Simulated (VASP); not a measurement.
# PbSe2 (R-3m) in VASP: further runs

Aim: see how the results for PbSe2 move with the level of theory and the settings. Levels: PBE+D3(BJ), r2SCAN+rVV10. Tasks: single point, relaxation of cell and atoms.

All numbers are computed with VASP 6.6.1; they aren't measurements. Logs are shortened: lines on timing, memory, paths and dates and some standing lists are left out, and cuts for length are marked.

## 1. Starting point

Symmetry: R-3m, No. 166, trigonal system. The conventional cell has a = 4.038 Å, b = 4.038 Å, c = 16.757 Å, α = 90.00°, β = 90.00°, γ = 120.00°. Pb (site symmetry -3m) has 6 Se at 2.90 Å as nearest neighbours. Around Se (site symmetry 3m) lie 3 Pb at 2.90 Å and 3 Se at 3.16 Å.

The cell was built by a generator and needn't be a form met in nature.

## 2. Single point, PBE+D3(BJ)

Input file INCAR:

```
ALGO     = Normal         # electronic algorithm
EDIFF    = 1E-6           # SCF threshold, eV
ENCUT    = 520            # plane-wave cutoff, eV
GGA      = PE             # functional
ISIF     = 2              # what is computed and relaxed
ISMEAR   = -1             # smearing method
IVDW     = 12             # dispersion correction
LASPH    = True           # aspherical terms in the spheres
LCHARG   = True           # write CHGCAR
LELF     = True           # ELF
LREAL    = False          # projectors in reciprocal space
LVHAR    = True         
LWAVE    = False          # write WAVECAR
NBANDS   = 20             # bands
NELM     = 100            # most SCF steps
PREC     = Accurate       # precision mode
SIGMA    = 0.02           # smearing width, eV
```

Input file KPOINTS:

```
k-points
0
Gamma
  6 6 6
```

Input file POSCAR:

```
PbSe2
1.0
    2.0191751640      1.1657713245      5.5858156653
   -2.0191751640      1.1657713245      5.5858156653
    0.0000000000     -2.3315426489      5.5858156653
Pb Se
1 2
Direct
    0.0000000000      0.0000000000      0.0000000000
    0.2300987378      0.2300987378      0.2300987378
    0.7699012622      0.7699012622      0.7699012622
```

Potentials or basis: VASP PAW PBE potentials, release 64 (Pb_d, Se).

Launch:

```console
cat potpaw_PBE.64/Pb_d/POTCAR potpaw_PBE.64/Se/POTCAR > POTCAR
mpirun -np 1 vasp_std > vasp.out
```

OUTCAR:

```text
EDIFF = 1E-6
   ENCUT = 520
   GGA = PE
   ISIF = 2
   ISMEAR = -1
   IVDW = 12
   LASPH = True
   LREAL = False
   NELM = 100
   PREC = Accurate
 IVDW          = 12

 ion  position               nearest neighbor table
   1  0.000  0.000  0.000-   3 2.90   2 2.90   3 2.90   3 2.90   2 2.90   2 2.90
   2  0.230  0.230  0.230-   1 2.90   1 2.90   1 2.90
   3  0.770  0.770  0.770-   1 2.90   1 2.90   1 2.90

  LATTYP: Found a trigonal (rhomboedric) cell.
 ALAT       =     6.0528859043
 COS(alpha) =     0.7774369768

  Lattice vectors:

 A1 = (   2.0191751640,   1.1657713245,   5.5858156653)
 A2 = (  -2.0191751640,   1.1657713245,   5.5858156653)
 A3 = (   0.0000000000,  -2.3315426489,   5.5858156653)

Analysis of symmetry for initial positions (statically):
=====================================================================
 Subroutine PRICEL returns:
 Original cell was already a primitive cell.

 Routine SETGRP: Setting up the symmetry group for a
 trigonal (rhombohedral) supercell.

 Subroutine GETGRP returns: Found 12 space group operations
 (whereof 12 operations were pure point group operations)
 out of a pool of 12 trial point group operations.

The static configuration has the point symmetry D_3d.

Analysis of symmetry for dynamics (positions and initial velocities):
=====================================================================
 Subroutine PRICEL returns:
 Original cell was already a primitive cell.

 Routine SETGRP: Setting up the symmetry group for a
 trigonal (rhombohedral) supercell.

 Subroutine GETGRP returns: Found 12 space group operations
 (whereof 12 operations were pure point group operations)
 out of a pool of 12 trial point group operations.

The dynamic configuration has the point symmetry D_3d.

 Subroutine INISYM returns: Found 12 space group operations
 (whereof 12 operations are pure point group operations),
 and found     1 'primitive' translations

----------------------------------------------------------------------------------------

                                     Primitive cell

  volume of cell :      78.8906

  direct lattice vectors                    reciprocal lattice vectors
     2.019175164  1.165771325  5.585815665     0.247625867  0.142966861  0.059674961
    -2.019175164  1.165771325  5.585815665    -0.247625867  0.142966861  0.059674961
     0.000000000 -2.331542649  5.585815665     0.000000000 -0.285933722  0.059674961

  length of vectors
     6.052885904  6.052885904  6.052885904     0.292094495  0.292094495  0.292094495

  position of ions in fractional coordinates (direct lattice)
     0.000000000  0.000000000  0.000000000
     0.230098738  0.230098738  0.230098738
     0.769901262  0.769901262  0.769901262

  ion indices of the primitive-cell ions
   primitive index   ion index
                 1           1
                 2           2
                 3           3

----------------------------------------------------------------------------------------

 KPOINTS: k-points

Automatic generation of k-mesh.
 Grid dimensions read from file:
 generate k-points for:    6    6    6

 Generating k-lattice:

  Cartesian coordinates                     Fractional coordinates (reciprocal lattice)
     0.041270978  0.023827810  0.009945827     0.166666667  0.000000000 -0.000000000
    -0.041270978  0.023827810  0.009945827     0.000000000  0.166666667 -0.000000000
     0.000000000 -0.047655620  0.009945827    -0.000000000 -0.000000000  0.166666667

  Length of vectors
     0.048682416  0.048682416  0.048682416

  Shift w.r.t. Gamma in fractional coordinates (k-lattice)
     0.000000000  0.000000000  0.000000000

 Subroutine IBZKPT returns following result:
 ===========================================

 Found     32 irreducible k-points:

 Following reciprocal coordinates:
            Coordinates               Weight
  0.000000  0.000000  0.000000      1.000000
  0.166667  0.000000  0.000000      6.000000
  0.333333 -0.000000 -0.000000      6.000000
  0.500000  0.000000 -0.000000      3.000000
  0.166667  0.166667  0.000000      6.000000
  0.333333  0.166667 -0.000000     12.000000
[... 16 lines left out ...]
  0.500000  0.500000  0.166667      6.000000
 -0.333333  0.500000  0.166667     12.000000
 [... further k-points ...]
   k-points           NKPTS =     32   k-points in BZ     NKDIM =     32   number of bands    NBANDS=     20
   number of dos      NEDOS =    301   number of ions     NIONS =      3
   total plane-waves  NPLWV = 110592
   dimension x,y,z NGX =    48 NGY =   48 NGZ =   48
   dimension x,y,z NGXF=    96 NGYF=   96 NGZF=   96
   ions per type =               1   2
   NGX,Y,Z   is equivalent  to a cutoff of  13.18, 13.18, 13.18 a.u.
   NGXF,Y,Z  is equivalent  to a cutoff of  26.37, 26.37, 26.37 a.u.
 SYSTEM =  unknown system
   PREC   = accura    normal or accurate (medium, high low for compatibility)
   ISTART =      0    job   : 0-new  1-cont  2-samecut
[... 24 lines left out ...]
   IALGO  =     38    algorithm
   IMIX   =      4    mixing-type and parameters
     AMIX     =   0.40;   BMIX     =  1.00
     AMIX_MAG =   1.60;   BMIX_MAG =  1.00
  volume/ion in A,a.u.               =      26.30       177.46
  Fermi-wavevector in a.u.,A,eV,Ry     =   1.130813  2.136927 17.398294  1.278739
  Thomas-Fermi vector in A             =   2.267511
   LORBIT       =      0    0 simple, 1 ext, 2 COOP (PROOUT), +10 PAW based schemes
   GGA     = PE    functional components
   LHFCALC =     F    Hartree Fock is set to
   AEXX    =    0.0000 exact exchange contribution
   IVDW    =    12    specifies the selected vdW correction
   LEPSILON=     F    determine dielectric tensor
   LRPA    =     F    only Hartree local field effects (RPA)
 non-spin polarized calculation
  energy-cutoff  :      520.00
  volume of cell :       78.89
 maximum number of plane-waves:      2145
 NGX is ok and might be reduce to    48
   NGX = 23   NGY = 23   NGZ = 23

 number of electron      25.9999999 magnetization

 Free energy of the ion-electron system (eV)
  ---------------------------------------------------
  ext. energy  EPLUGINS =         0.00000000
  ---------------------------------------------------
  free energy    TOTEN  =       -10.68184759 eV

  energy without entropy =      -10.67756058  energy(sigma->0) =      -10.67970409

 E-fermi :   4.5270     XC(G=0):  -9.6900

 val. band max:        4.5260343728   @ k =   0.1667   0.1667   0.0000
 cond. band min:       4.5512524932   @ k =  -0.3333   0.5000   0.1667
 fundamental gap:      0.0252181204
 Fermi energy:         4.5269735233

 k-point     1 :       0.0000    0.0000    0.0000
  band No.  band energies     occupation
      1     -12.0835      2.00000
      2     -12.0835      2.00000
      3     -12.0509      2.00000
      4     -12.0168      2.00000
      5     -12.0168      2.00000
      6      -9.4866      2.00000
[... 12 lines left out ...]
     19      12.3873      0.00000
     20      12.3873      0.00000

 k-point     2 :       0.1667    0.0000    0.0000
  band No.  band energies     occupation
      1     -12.1131      2.00000
      2     -12.0696      2.00000
      3     -12.0411      2.00000
      4     -12.0264      2.00000
      5     -12.0146      2.00000
      6      -9.2456      2.00000
[... 12 lines left out ...]
     19      12.8984      0.00000
     20      13.0422      0.00000

 k-point     3 :       0.3333   -0.0000   -0.0000
  band No.  band energies     occupation
      1     -12.1821      2.00000
      2     -12.0556      2.00000
      3     -12.0507      2.00000
      4     -12.0074      2.00000
      5     -11.9959      2.00000
      6      -8.5723      2.00000
[... 12 lines left out ...]
     19      13.2927      0.00000
     20      14.3479      0.00000

 k-point     4 :       0.5000    0.0000   -0.0000
  band No.  band energies     occupation
      1     -12.2179      2.00000
      2     -12.0578      2.00000
      3     -12.0548      2.00000
      4     -11.9944      2.00000
      5     -11.9802      2.00000
      6      -7.8154      2.00000
[... 429 lines left out ...]
 k-point    23 :       0.5000    0.5000    0.1667
  band No.  band energies     occupation
      1     -12.1833      2.00000
      2     -12.0543      2.00000
      3     -12.0495      2.00000
      4     -12.0056      2.00000
      5     -11.9959      2.00000
      6      -8.2970      2.00000
[... 12 lines left out ...]
     19      12.9968      0.00000
     20      13.8257      0.00000

 k-point    24 :      -0.3333    0.5000    0.1667
  band No.  band energies     occupation
      1     -12.1884      2.00000
      2     -12.0806      2.00000
      3     -12.0423      2.00000
      4     -12.0046      2.00000
      5     -11.9875      2.00000
      6      -7.8983      2.00000
[... 12 lines left out ...]
     19      13.2252      0.00000
     20      14.4546      0.00000

 [... further k-points ...]

------------------------ aborting loop because EDIFF is reached ----------------------------------------

 Edisp (eV)   -1.13202

 E8    (eV) :    -0.5075

  FORCE on cell =-STRESS in cart. coord.  units (eV):
  Direction    XX          YY          ZZ          XY          YZ          ZX
  --------------------------------------------------------------------------------------
  -------------------------------------------------------------------------------------
  Total       0.01049     0.01049     0.01454     0.00000     0.00000     0.00000
  in kB       0.21312     0.21312     0.29530     0.00000     0.00000     0.00000
  external pressure =        0.24 kB  Pullay stress =        0.00 kB

 VOLUME and BASIS-vectors are now :
 -----------------------------------------------------------------------------
  energy-cutoff  :      520.00
  volume of cell :       78.89
      direct lattice vectors                 reciprocal lattice vectors
     2.019175164  1.165771325  5.585815665     0.247625867  0.142966861  0.059674961
    -2.019175164  1.165771325  5.585815665    -0.247625867  0.142966861  0.059674961
     0.000000000 -2.331542649  5.585815665     0.000000000 -0.285933722  0.059674961

 POSITION                                       TOTAL-FORCE (eV/Angst)
 -----------------------------------------------------------------------------------
      0.00000      0.00000      0.00000         0.000000      0.000000      0.000000
      0.00000      0.00000      3.85587         0.000000     -0.000000     -0.008453
      0.00000      0.00000     12.90158         0.000000      0.000000      0.008453
 -----------------------------------------------------------------------------------
    total drift:                                0.000000     -0.000000      0.000000

  FREE ENERGIE OF THE ION-ELECTRON SYSTEM (eV)
  ---------------------------------------------------
  free  energy   TOTEN  =       -11.8138684780 eV

  energy  without entropy=      -11.8095814676  energy(sigma->0) =      -11.81172497
```

It took 1.7 min on 1 thread of AMD EPYC 7R13 (Zen 3), shared host; peak memory 0.31 GiB.

Results:

* Free energy: -11.8139 eV
* Pressure: 0.0 GPa
* Largest force: 0.008 eV/Å
* Band gap on the k mesh: none (metal or under the smearing width)
* Dispersion energy per atom: -0.377 eV

Forces on the atoms (eV/Å):
```
Pb   0.000  0.000  0.000
Se   0.000  0.000 -0.008
Se   0.000  0.000  0.008
```

Caveat: pairwise dispersion overbinds metals, which lowers pressure and volume. The run has no spin-orbit coupling, so splittings on Pb are missing.

## 3. Relaxation of cell and atoms, PBE+D3(BJ)

This run uses another cell than the first one, of 28.94 Å³/atom, 1.101 times its volume.

Input file INCAR:

```
SYSTEM = PbSe2
ALGO = Normal
EDIFF = 1E-6
EDIFFG = -0.005
ENCUT = 600
GGA = PE
IBRION = 2
ISIF = 3
ISMEAR = -1
IVDW = 12
LASPH = .TRUE.
LCHARG = .FALSE.
LREAL = .FALSE.
LWAVE = .FALSE.
NELM = 100
NSW = 80
PREC = Accurate
SIGMA = 0.02
```

Input file KPOINTS:

```
k-points
0
G
  6 6 6
  0 0 0
```

Input file POSCAR:

```
PbSe2
1.0
    2.0057599400      1.1580260413      6.2300661560
   -2.0057599400      1.1580260413      6.2300661560
    0.0000000000     -2.3160520826      6.2300661560
Pb Se
1 2
Direct
    0.0000000000      0.0000000000      0.0000000000
    0.2461200766      0.2461200766      0.2461200766
    0.7538799234      0.7538799234      0.7538799234
```

Potentials or basis: VASP PAW PBE potentials, release 64 (Pb_d, Se).

Launch:

```console
cat potpaw_PBE.64/Pb_d/POTCAR potpaw_PBE.64/Se/POTCAR > POTCAR
mpirun -np 1 vasp_std > vasp.out
```

Run time: 36 min. Hardware: 1 thread of AMD EPYC 7R13 (Zen 3), shared host; peak memory 0.43 GiB.

The run converged. Its results:

```
Free energy                            : -11.8143 eV
Relaxed volume                         : 26.31 Å³/atom
Relaxed cell                           : a = 6.053 Å, b = 6.053 Å, c = 6.053 Å, α = 38.98°, β = 38.98°, γ = 38.98°
Space group after relaxing (to 0.05 Å) : R-3m (No. 166)
Energy gained by relaxing              : 65.3 meV/atom
Ionic steps                            : 28
Pressure after relaxing                : 0.0 GPa
Band gap on the k mesh                 : none (metal or under the smearing width)
Dispersion energy per atom             : -0.377 eV
```

Step by step:
```csv
step,energy change (eV),largest force (eV/Å),pressure (GPa),volume (Å³)
1,0.0000,0.3364,-0.13,86.82
2,-0.0106,0.2792,-0.36,86.53
3,-0.0370,0.1460,-0.94,85.64
4,-0.0882,0.1029,-1.76,83.88
5,-0.1151,0.3164,-2.14,80.43
6,-0.1238,0.1622,-2.29,81.72
7,-0.1285,0.1682,-2.19,81.41
8,-0.1405,0.1917,-1.80,80.46
9,-0.1522,0.2543,-0.85,78.58
10,-0.1564,0.2347,-0.76,78.55
11,-0.1675,0.1735,-0.51,78.44
12,-0.1814,0.0283,0.06,78.21
13,-0.1712,0.2921,1.42,77.75
14,-0.1837,0.0846,0.49,78.06
15,-0.1865,0.0773,0.27,78.44
16,-0.1909,0.0492,-0.39,79.57
17,-0.1910,0.0428,-0.52,79.82
18,-0.1937,0.0556,-0.28,79.53
19,-0.1945,0.0679,-0.07,79.30
20,-0.1945,0.0689,-0.05,79.29
21,-0.1948,0.0587,-0.05,79.20
22,-0.1955,0.0292,0.05,78.94
23,-0.1951,0.0280,0.21,78.43
24,-0.1957,0.0114,0.10,78.79
25,-0.1957,0.0054,-0.09,79.04
26,-0.1957,0.0019,-0.02,78.93
27,-0.1958,0.0014,-0.01,78.93
28,-0.1958,0.0013,0.00,78.92
```

Final structure:
```yaml
crystal:
  lattice:
    - [2.01956, 1.16599, 5.58594]
    - [-2.01956, 1.16599, 5.58594]
    - [0.00000, -2.33198, 5.58594]
  atoms:
    - { symbol: Pb, position: [0.00000, 0.00000, 0.00000] }
    - { symbol: Se, position: [0.23001, 0.23001, 0.23001] }
    - { symbol: Se, position: [0.76999, 0.76999, 0.76999] }
```

Levels at points of the mesh, in eV from the Fermi level:
```
           k point  band 11  band 12  band 13  band 14  band 15  band 16
(0.00, 0.00, 0.00)    -0.92    -0.73    -0.59    -0.59     3.26     3.77
(0.50, 0.00, 0.00)    -2.56    -1.87    -1.79     0.81     3.14     5.39
(0.50, 0.50, 0.00)    -1.74    -1.44    -0.01     0.11     2.71     3.96
(0.50, 0.50, 0.50)    -1.59    -0.22    -0.22     1.94     2.70     4.23
```

Caveat: pairwise dispersion overbinds metals, which lowers pressure and volume.

## 4. Single point, r2SCAN+rVV10

This run uses another cell than the first one, of 26.79 Å³/atom, 1.019 times its volume.

Input file POSCAR:

```
PbSe2
1.0
    2.0150468092      1.1633878177      5.7137170897
   -2.0150468092      1.1633878177      5.7137170897
    0.0000000000     -2.3267756354      5.7137170897
Pb Se
1 2
Direct
    0.0000000000      0.0000000000      0.0000000000
    0.2362761234      0.2362761234      0.2362761234
    0.7637238766      0.7637238766      0.7637238766
```

Input file INCAR.step1:

```
SYSTEM = PbSe2
PREC     = Accurate       ! precision mode
ENCUT    = 520            ! plane-wave cutoff, eV
ISMEAR   = -1             ! smearing method
SIGMA    = 0.02           ! smearing width, eV
LREAL    = .False.        ! projectors in reciprocal space
LASPH    = .True.         ! aspherical terms in the spheres
NELM     = 100            ! most SCF steps
NBANDS   = 20             ! bands
GGA      = PE             ! functional
ALGO     = Normal         ! electronic algorithm
EDIFF    = 1E-4           ! SCF threshold, eV
LWAVE    = .True.         ! write WAVECAR
LCHARG   = .False.        ! write CHGCAR
```

Input file INCAR.step2:

```
SYSTEM = PbSe2
PREC     = Accurate       ! precision mode
ENCUT    = 520            ! plane-wave cutoff, eV
EDIFF    = 1E-7           ! SCF threshold, eV
ISMEAR   = -1             ! smearing method
SIGMA    = 0.02           ! smearing width, eV
LREAL    = .False.        ! projectors in reciprocal space
LASPH    = .True.         ! aspherical terms in the spheres
NELM     = 100            ! most SCF steps
ALGO     = Normal         ! electronic algorithm
ISIF     = 2              ! what is computed and relaxed
LWAVE    = .False.        ! write WAVECAR
LCHARG   = .False.        ! write CHGCAR
METAGGA  = R2SCAN         ! meta-GGA
LMIXTAU  = .True.       
LUSE_VDW = .True.       
IVDW_NL  = 2            
BPARAM   = 11.95        
CPARAM   = 0.0093       
NBANDS   = 20             ! bands
ISTART   = 1
```

Input file KPOINTS:

```
Automatic mesh
0
Gamma
  6 6 6
  0 0 0
```

Launch:

```console
cat potpaw_PBE.64/Pb_d/POTCAR potpaw_PBE.64/Se/POTCAR > POTCAR
cp INCAR.step1 INCAR
mpirun -np 1 vasp_std > vasp.out
cp INCAR.step2 INCAR
mpirun -np 1 vasp_std > vasp.out
```

Run time: 8.2 min. Hardware: 1 thread of AMD EPYC 7R13 (Zen 3), shared host; peak memory 0.74 GiB.

It converged, with:

```
Free energy            : -84.5913 eV
Pressure               : 0.2 GPa
Largest force          : 0.026 eV/Å
Band gap on the k mesh : none (metal or under the smearing width)
```

Forces in eV/Å, atoms in the order of the input:
```
Pb   0.000  0.000  0.000
Se   0.000  0.000 -0.026
Se   0.000  0.000  0.026
```

Levels at points of the mesh, in eV from the Fermi level:
```csv
k point,band 10,band 11,band 12,band 13,band 14,band 15,band 16,band 17
"(0.00, 0.00, 0.00)",-0.92,-0.73,-0.73,-0.52,-0.26,3.28,4.29,4.29
"(0.50, 0.00, 0.00)",-2.94,-2.22,-2.09,-1.44,0.83,3.78,6.17,6.24
"(0.50, 0.50, 0.00)",-2.82,-1.69,-1.19,-0.14,0.16,3.45,4.74,5.61
"(0.50, 0.50, 0.50)",-1.38,-1.38,-0.26,-0.26,2.02,3.16,4.63,4.63
```

Caveat: the PAW data sets were made with another functional, which shifts forces and pressure a little; pairwise dispersion overbinds metals, which lowers pressure and volume. The run has no spin-orbit coupling, so splittings on Pb are missing.

## 5. Summary

```tsv
task	level	cell	cutoff (eV)	gap on the mesh (eV)	pressure (GPa)	largest force (eV/Å)
single point	PBE+D3(BJ)	R-3m, 26.3 Å³/atom	520	none	0.0	0.01
relaxation of cell and atoms	PBE+D3(BJ)	relaxed	600	none	0.0	-
single point	r2SCAN+rVV10	R-3m, 26.79 Å³/atom	520	none	0.2	0.03
```

Alike in all rows: potentials or basis VASP PAW PBE potentials, release 64 (Pb_d, Se); no spin polarisation; k mesh 6 × 6 × 6; smearing fermi-dirac 0.02 eV.

Caveats: pairwise dispersion overbinds metals, which lowers pressure and volume; the PAW data sets were made with another functional, which shifts forces and pressure a little (some runs).

Total energies depend on the potentials used, so only differences within one code and one set of settings carry meaning.
